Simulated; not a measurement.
Computed with DFT PBE, scalar-relativistic, plane waves, PAW. All cells share a 420 eV cutoff and Γ-centred k meshes spaced about 0.3 Å⁻¹ or finer (0.25 for metals, 2π included). Collinear spin where magnetic atoms keep a moment.

Relaxed structures of FeRe₂Ge₂P, with energies over the first row. Coordination counts Ge or P atoms around Fe and Re (for each partner element, those within 1.25 times its shortest distance or 1.15 times the sum of covalent radii, where it is the nearest in units of that sum or under 1.3; a plus sign parts groups by distance over the sum of covalent radii).

```tsv
#	form	sites	V (Å³/atom)	coordination	ΔE (meV/atom)	moments
1	P-4m2	Fe 1a; Re 2g; Ge 2g; P 1b	14.1	Fe 4, Re 7	0	ferromagnetic moments up to 1.3 μB
2	P4mm	Fe 1b; Re 2c; Ge 2c; P 1a	15.7	Fe 4, Re 4	196	ferromagnetic moments up to 1.1 μB
```

A further structure, relaxed alike (ferromagnetic moments up to 2.8 μB):

```cif
data_structure
_symmetry_space_group_name_H-M 'P4mm'
_symmetry_Int_Tables_number 99
_cell_length_a 4.1912
_cell_length_b 4.1912
_cell_length_c 5.4626
_cell_angle_alpha 90.000
_cell_angle_beta 90.000
_cell_angle_gamma 90.000
_cell_volume 95.96
loop_
_atom_site_label
_atom_site_type_symbol
_atom_site_symmetry_multiplicity
_atom_site_Wyckoff_symbol
_atom_site_fract_x
_atom_site_fract_y
_atom_site_fract_z
_atom_site_occupancy
Fe1 Fe 1 b 0.50000 0.50000 0.17482 1
Re1 Re 2 c 0.50000 0.00000 0.86160 1
Ge1 Ge 1 a 0.00000 0.00000 0.14632 1
Ge2 Ge 1 a 0.00000 0.00000 0.58860 1
P1 P 1 b 0.50000 0.50000 0.61972 1
```

Q: Place it among the others.

A: It falls between rows 1 and 2, 134 meV/atom above row 1, with space group P4mm (No. 99) and 16.0 Å³/atom. Counting Ge or P atoms around Fe and Re, this cell has Fe 1+5, Re 6 and row 1 has Fe 4, Re 7. This cell holds Ge–Ge pairs (shortest 2.42 Å); in row 1 the shortest Ge–Ge distance is 2.81 Å, near bonding range too. Fe has 1 P at 2.43 Å, 4 Re at 2.71 Å, 4 Ge at 2.97 Å and 1 P at 3.03 Å; around Re lie 2 P at 2.48 Å, 4 Ge at 2.57–2.61 Å, 2 Fe at 2.71 Å and 4 Re at 2.96 Å; Ge on its first site has 1 Ge at 2.42 Å, 4 Re at 2.61 Å, 4 Fe at 2.97 Å and 1 Ge at 3.05 Å; around P lie 1 Fe at 2.43 Å, 4 Re at 2.48 Å, 4 Ge at 2.97 Å and 1 Fe at 3.03 Å; 1 more site not described.

These runs have no spin–orbit coupling, which can matter for Re. The magnetic state reached may not be the lowest. Cells relaxed within their symmetry can be saddle points. Some types were kept out of the candidates beforehand, so the set may lack a known form.

Timing: 3 of the runs behind this (PBE cell relaxation; inputs of 6 atoms) took 5.5 to 7.5 min of wall time each, on one thread of Arm Neoverse V2. Launch command: `dft run input.yaml --threads 1 --pin off --max-ram 2560MiB --backend cpu --events-out ev --progress --plain --runs-dir out`. The hosts were shared, so the times are rough. The program was a development build.
